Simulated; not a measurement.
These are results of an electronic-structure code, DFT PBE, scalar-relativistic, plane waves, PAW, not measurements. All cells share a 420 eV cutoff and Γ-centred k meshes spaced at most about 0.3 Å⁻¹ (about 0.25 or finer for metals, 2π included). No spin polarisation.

All energies are static (0 K, no zero-point motion).

Two forms of Ti3GePt were relaxed alike.

A.

```
Ti Ge Pt
1.0
     4.77956    0.00000    0.00000
     0.00000    4.77956    0.00000
     0.00000    0.00000    4.77956
Ti Ge Pt
3 1 1
Direct
  0.50000 0.00000 0.50000
  0.00000 0.50000 0.50000
  0.50000 0.50000 0.00000
  0.00000 0.00000 0.00000
  0.50000 0.50000 0.50000
```

B.

```
Ti Ge Pt
1.0
     4.61051    0.00000    0.00000
     0.00000    4.61051    0.00000
     0.00000    0.00000    4.61051
Ti Ge Pt
3 1 1
Direct
  0.00000 0.50000 0.50000
  0.50000 0.00000 0.50000
  0.50000 0.50000 0.00000
  0.50000 0.50000 0.50000
  0.00000 0.00000 0.00000
```

**Question.** Which arrangement of the elements on these sites is preferred, and by what margin?

**Answer.** A is lower, by 61 meV/atom. The two share one framework of sites and differ in which element sits where. A has the antiperovskite type, space group Pm-3m (No. 221), 21.8 Å³/atom and no gap on its mesh; B has the antiperovskite type, space group Pm-3m (No. 221), 19.6 Å³/atom and no gap. Counting Pt or Ti atoms around Ge (for each partner element, those within 1.25 times its shortest distance or 1.15 times the sum of covalent radii, where it is the nearest in units of that sum or under 1.3; the shortest distance is added where it is long for a bond), A has Ge 12 from 3.4 Å and B has Ge 6. The lower one is the more open, so pressure narrows the difference. Even the lower one lies +0.25 eV/atom against the reference forms of the elements (uncorrected), so neither is stable at this level. Both come from invented guesses.

These runs have no spin–orbit coupling, which can matter for Pt.
